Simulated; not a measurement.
Theory: DFT PBE, scalar-relativistic, plane waves, PAW. Settings: cutoff 420 eV, Γ-centred meshes spaced at most about 0.3 Å⁻¹, and about 0.25 Å⁻¹ or finer for metals (2π included), Gaussian smearing. No spin polarisation.

All energies are static (0 K, no zero-point motion).

Compare these two cells of ScB₂P₃, each relaxed at this level.

1.

```xyz
6
Lattice="1.6256 -6.8362 0.0000 1.6256 6.8362 0.0000 0.0000 0.0000 3.9413" Properties=species:S:1:pos:R:3 pbc="T T T"
Sc    0.0000    0.0000    0.0000
B     0.8128   -3.4181    1.9706
B     0.8128    3.4181    1.9706
P     1.6256   -2.4580    0.0000
P     1.6256    2.4580    0.0000
P     1.6256    0.0000    1.9706
```

2.

```xyz
6
Lattice="3.3765 0.0000 0.0000 0.0000 3.3765 0.0000 0.0000 0.0000 6.6881" Properties=species:S:1:pos:R:3 pbc="T T T"
Sc    0.0000    0.0000    4.3561
B     1.6883    1.6883    4.5406
B     0.0000    0.0000    1.8601
P     1.6883    0.0000    6.6542
P     0.0000    1.6883    6.6542
P     1.6883    1.6883    2.6873
```

Problem. Which form is favoured at zero pressure, and by what margin per atom?

Solution. Cell 1 is lower, by 232 meV/atom. Cell 1 has space group Cmmm (No. 65), 14.6 Å³/atom and no gap on its mesh; cell 2 has space group P4mm (No. 99), 12.7 Å³/atom and no gap. The shortest distance is 1.63 Å (B–B) in cell 1 and 1.85 Å (B–P) in cell 2. Cell 1 holds B–B chains (shortest 1.63 Å); cell 2 holds P–P nets (shortest 2.39 Å). The lower one is the more open, so pressure narrows the difference. Even the lower one lies +0.18 eV/atom against the reference forms of the elements (uncorrected), so neither is stable at this level. In cell 1, Sc has 4 P at 2.55 Å, 4 P at 2.95 Å and 2 Sc at 3.25 Å; B has 2 B at 1.63 Å and 4 P at 2.34 Å; P on a site of symmetry m2m has 4 B at 2.34 Å, 2 P at 2.52 Å and 2 Sc at 2.95 Å; 1 more site not described. In cell 2, around Sc lie 5 B at 2.39–2.50 Å and 8 P at 2.85–2.91 Å; around B on its first site lie 1 P at 1.85 Å, 4 Sc at 2.39 Å and 4 P at 2.71 Å; P on a site of symmetry 2mm is surrounded by 4 P at 2.39 Å, 2 B at 2.54 Å, 2 B at 2.71 Å and 2 Sc at 2.85 Å; 2 more sites not described. Both come from invented guesses. The lowest form computed isn't among them: it has space group I4/mmm (No. 139), 14.1 Å³/atom and lies 63 meV/atom below the best shown.

Cells relaxed within their symmetry can be saddle points. Some candidate types were left out of the draw beforehand, so a known form may be missing.
